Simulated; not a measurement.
Elements on the sites of an ideal fluorite lattice, at a guessed lattice constant:

```
F Ca Cd Pb
1.0
    -4.51950    4.51950    0.00000
    -4.51950    0.00000    4.51950
     0.00000    4.51950    4.51950
F Ca Cd Pb
16 1 3 4
Direct
  0.87500 0.87500 0.37500
  0.37500 0.87500 0.37500
  0.87500 0.37500 0.37500
  0.87500 0.87500 0.87500
  0.37500 0.37500 0.37500
  0.37500 0.87500 0.87500
  0.87500 0.37500 0.87500
  0.37500 0.37500 0.87500
  0.62500 0.62500 0.12500
  0.12500 0.62500 0.12500
  0.62500 0.12500 0.12500
  0.62500 0.62500 0.62500
  0.12500 0.12500 0.12500
  0.12500 0.62500 0.62500
  0.62500 0.12500 0.62500
  0.12500 0.12500 0.62500
  0.00000 0.50000 0.50000
  0.00000 0.00000 0.50000
  0.50000 0.50000 0.00000
  0.50000 0.00000 0.50000
  0.00000 0.00000 0.00000
  0.50000 0.00000 0.00000
  0.00000 0.50000 0.00000
  0.50000 0.50000 0.50000
```

Cell and atoms were relaxed without symmetry on coarser meshes and computed once more. Level of theory: DFT r2SCAN, scalar-relativistic, plane waves, PAW.

Settings: cutoff 500 eV, Γ-centred mesh 3×3×3 on the computed 24-atom cell, Gaussian smearing of 0.02 eV; no spin polarisation.

The relaxation ran on 2×2×2 (shifted) k points with a smearing of 0.1 eV, from sites shaken by 0.02 Å.

Question: What does the relaxation give?

Answer: A volume of 15.13 Å³/atom and a gap on the mesh of 4.35 eV. It lies 2.72 eV/atom below the elements' standard states (static lattices, no corrections for gases). The atoms leave their sites by 0.11 Å (root mean square) and 0.17 Å at most, and the cell stretches by up to 0.3 % at fixed volume.

```
CELL_PARAMETERS angstrom
-5.64401 5.67193 -0.00130
-5.64444 -0.00173 5.66903
0.00178 5.67241 5.66908
ATOMIC_POSITIONS crystal
F 0.87008 0.86950 0.38537
F 0.36342 0.88521 0.38870
F 0.88557 0.36151 0.38899
F 0.88309 0.88277 0.85059
F 0.37045 0.36884 0.37419
F 0.38645 0.86246 0.86209
F 0.86090 0.38592 0.86391
F 0.38393 0.38300 0.88353
F 0.61736 0.61742 0.11777
F 0.13546 0.61486 0.13707
F 0.61446 0.13254 0.14038
F 0.63125 0.63323 0.61990
F 0.11760 0.11679 0.14791
F 0.11465 0.63481 0.61329
F 0.63446 0.11333 0.61224
F 0.13296 0.13018 0.61451
Ca 0.00012 0.49930 0.50025
Cd 0.00042 0.99931 0.49970
Cd 0.49979 0.49857 0.00219
Cd 0.50018 0.99888 0.50043
Pb 0.00055 0.99880 0.00069
Pb 0.50060 0.99930 0.99989
Pb 0.00040 0.49963 0.99948
Pb 0.50073 0.49954 0.50025
```

Spin-orbit coupling is left out, which matters for the bands of heavy elements. An odd mesh misses points on the zone edge, so a gap read on it can be too wide.

Cost: 2 runs of about 21 core-minutes in all (earlier runs that led there not counted), on Arm Neoverse V1 (shared hosts).